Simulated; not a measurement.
# GdRh: the cost of one run

Program: an electronic-structure code. Level of theory: DFT PBE+U (U_eff = 4 eV on Gd 4f) with spin–orbit coupling, plane waves, PAW. These are calculated values, not measurements.

2 further runs of the same task are left out: 1 that didn't finish, 1 set aside as unsound or not needed.

### Step 1. The starting structure

It takes space group Pm-3m (No. 221, cubic). The conventional cell has a = 3.435 Å, b = 3.435 Å, c = 3.435 Å, α = 90.00°, β = 90.00°, γ = 90.00°. Gd (site symmetry m-3m) has 8 Rh at 2.97 Å as nearest neighbours. Around Rh (site symmetry m-3m) lie 8 Gd at 2.97 Å.

As a file:

```cif
data_structure
_symmetry_space_group_name_H-M 'P 1'
_symmetry_Int_Tables_number 1
_cell_length_a 3.4350
_cell_length_b 3.4350
_cell_length_c 3.4350
_cell_angle_alpha 90.000
_cell_angle_beta 90.000
_cell_angle_gamma 90.000
_cell_volume 40.53
loop_
_atom_site_label
_atom_site_type_symbol
_atom_site_fract_x
_atom_site_fract_y
_atom_site_fract_z
_atom_site_occupancy
Gd1 Gd 0.00000 0.00000 0.00000 1
Rh1 Rh 0.50000 0.50000 0.50000 1
```

The cell is the measured one, not relaxed. At PBE+U (U_eff = 4 eV on Gd 4f), without spin–orbit coupling, an earlier run found 3.48 GPa for this cell of 20.265 Å³/atom (8×8×8 mesh), a metal on this mesh, moments in the atoms' spheres Gd 7.08 μB. The cell is compressed at this level.

### Step 2. Spin-orbit coupling, moments along [0, 0, 1]

input.yaml

```yaml
crystal:
  lattice:
    - [3.4350017551, 0.0, 0.0]
    - [0.0, 3.4350017551, 0.0]
    - [0.0, 0.0, 3.4350017551]
  atoms:
    - { symbol: Gd, position: [0.0, 0.0, 0.0], spin: 7.78, spin_axis: [0.0, 0.0, 1.0] }
    - { symbol: Rh, position: [0.5, 0.5, 0.5] }
basis:
  ecutwfc: 420
  ecutrho_ratio: 4
kpoints:
  mp_grid: { grid: [8, 8, 8] }
hamiltonian:
  xc: pbe
  hubbard: { sites: [{ species: Gd, l: f, u_eff: 4.0 }] }
scf:
  occupations: { method: gaussian, width: 0.05 }
  lower_state_search: "off"
  convergence: { dr2_threshold: 1.0e-09 }
output:
  forces: true
  stress: true
  eigenvalues: true
  populations: true
  hubbard: { sites: [{ species: Gd, l: f }] }
magnetization:
  noncollinear: true
  spin_orbit: true
checkpoint:
  read: start.run
  write: ck
  compress: false
  write_wavefunctions: false
  write_every: 100000
```

start.run holds the state of a PBE+U run on this cell.

On the command line:

```console
$ dft run input.yaml --threads 4 --pin off --max-ram 9216MiB --backend cpu --events-out ev --progress --plain --runs-dir out
```

What time and memory should one allow on 4 threads of Intel Xeon Platinum 8375C at 2.90GHz (Ice Lake), shared host?

About 24 s, with a peak of 0.96 GiB.
